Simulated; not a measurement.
# GeP: the cost of one run

Method: DFT PBE, scalar-relativistic, plane waves, PAW.

## 1. The system as given

Symmetry: I4mm, No. 107, tetragonal system. Conventional cell: a = 3.733 Å, b = 3.733 Å, c = 6.039 Å, α = 90.00°, β = 90.00°, γ = 90.00°. Ge (site symmetry 4mm) has 5 As at 2.53 to 2.68 Å as nearest neighbours. As (site symmetry 4mm) is surrounded by 5 Ge at 2.53 to 2.68 Å.

Structure file:

```cif
data_structure
_symmetry_space_group_name_H-M 'P 1'
_symmetry_Int_Tables_number 1
_cell_length_a 4.0107
_cell_length_b 4.0107
_cell_length_c 4.0107
_cell_angle_alpha 124.534
_cell_angle_beta 124.534
_cell_angle_gamma 82.311
_cell_volume 42.07
loop_
_atom_site_label
_atom_site_type_symbol
_atom_site_fract_x
_atom_site_fract_y
_atom_site_fract_z
_atom_site_occupancy
Ge1 Ge 0.99771 0.99771 0.00000 1
As1 As 0.41629 0.41629 0.00000 1
```

This cell was relaxed beforehand with the same method: volume 21.04 Å³/atom, gap on the mesh none (metal).

## 2. The substitution As → P

The start of GeP: fractional positions of relaxed GeAs, cell scaled by 0.967, a guess from tabulated radii.

## 3. Quick check of gap, pressure and forces (GeP)

File input.yaml:

```yaml
crystal:
  lattice:
    - [-1.8041034763, 1.8041034763, 2.9190033359]
    - [1.8041034763, -1.8041034763, 2.9190033359]
    - [1.8041034763, 1.8041034763, -2.9190033359]
  atoms:
    - { symbol: Ge, position: [-0.0022875656, -0.0022875656, 0.0] }
    - { symbol: P, position: [0.4162875656, 0.4162875656, 0.0] }
basis:
  ecutwfc: 420
kpoints:
  mp_grid: { grid: [8, 8, 8] }
hamiltonian:
  xc: pbe
scf:
  occupations: { method: gaussian, width: 0.1 }
output:
  forces: true
  stress: true
  eigenvalues: true
```

What time and memory should one allow on 1 thread of an x86-64 CPU, shared host?

About 1.6 s, with a peak of 0.39 GiB.
